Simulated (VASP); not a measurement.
# InP: surface energy

InP, slab, 16 atoms in the cell. PBEsol; PAW potentials In_d, P (PBE set).

Crystal: InP, F-43m; Vacuum (Å): 12; k-point spacing in the plane (1/Å): 0.35; Face: (1 1 0); Atomic planes: 8; Free planes on each face: all; Starting cell: bulk cell relaxed first with the same functional.

## Input

INCAR.step1:
```
SYSTEM = InP
PREC = Accurate
ENCUT = 380
EDIFF = 1E-7
ISMEAR = 0
SIGMA = 0.05
LREAL = .FALSE.
LASPH = .TRUE.
ALGO = Normal
NELM = 120
LWAVE = .FALSE.
LCHARG = .FALSE.
GGA = PS
KPAR = 8
```

INCAR.step2, as INCAR.step1 but for:
```
- KPAR = 8
```

INCAR.step3, as INCAR.step2 but for:
```
+ LVHAR = .TRUE.
+ LVACPOTAV = .TRUE.
+ LDIPOL = .TRUE.
+ IDIPOL = 3
+ DIPOL = 0.5 0.5 0.5
+ IBRION = 2
+ NSW = 80
+ EDIFFG = -0.005
+ ISIF = 2
```

KPOINTS.step1:
```
Automatic mesh
0
Gamma
  5 4 26
  0 0 0
```

KPOINTS.step2:
```
Automatic mesh
0
Gamma
  5 4 1
  0 0 0
```

POSCAR.step1:
```
InP
1.0
    4.1547885047      0.0000000000      0.0000000000
    0.0000000000      5.8757582522      0.0000000000
    2.0773942524      2.9378791261      2.0773942524
In P
1 1
Direct
    0.0000000000      0.0000000000      0.0000000000
    0.5000000000      0.7500000000      0.0000000000
```

POSCAR.step2:
```
InP
1.0
    4.1547885047      0.0000000000      0.0000000000
    0.0000000000      5.8757582522      0.0000000000
    0.0000000000      0.0000000000     26.5417597661
In P
8 8
Direct
    0.2500000000      0.2500000000      0.2260588617
    0.7500000000      0.7500000000      0.3043277584
    0.2500000000      0.2500000000      0.3825966550
    0.7500000000      0.7500000000      0.4608655517
    0.2500000001      0.2500000000      0.5391344483
    0.7500000001      0.7500000000      0.6174033450
    0.2500000001      0.2500000000      0.6956722416
    0.7500000001      0.7500000000      0.7739411383
    0.7500000000      0.0000000000      0.2260588617
    0.2500000000      0.5000000000      0.3043277584
    0.7500000000      0.0000000000      0.3825966550
    0.2500000000      0.5000000000      0.4608655517
    0.7500000001      0.0000000000      0.5391344483
    0.2500000001      0.5000000000      0.6174033450
    0.7500000001      0.0000000000      0.6956722416
    0.2500000001      0.5000000000      0.7739411383
```

Commands (each step's output is kept before the next begins):
```
cat potpaw_PBE.64/In_d/POTCAR potpaw_PBE.64/P/POTCAR > POTCAR
cp INCAR.step1 INCAR
cp KPOINTS.step1 KPOINTS
cp POSCAR.step1 POSCAR
mpirun -np 8 vasp_std > vasp.out
rm WAVECAR CHG
cp INCAR.step2 INCAR
cp KPOINTS.step2 KPOINTS
cp POSCAR.step2 POSCAR
mpirun -np 8 vasp_std > vasp.out
rm WAVECAR CHG
cp INCAR.step3 INCAR
mpirun -np 8 vasp_std > vasp.out
```

## Result

- Surface energy (J/m²): 0.68
- Surface energy, atoms not relaxed (J/m²): 1.10

Ionisation potential: 5.16 eV on both faces.

Electron affinity: 4.20 eV on both faces.

Spacings from the top against the bulk: -7.0 %, +1.9 %, -0.0 %.

Limits: The face is cut as in the bulk; no reconstruction is tried; band edges are those on the mesh, and even and odd meshes hold different points.

VASP 6.6.1 took 1114 s on 8 cores (Intel Xeon 6975P-C (Granite Rapids)), a shared host.
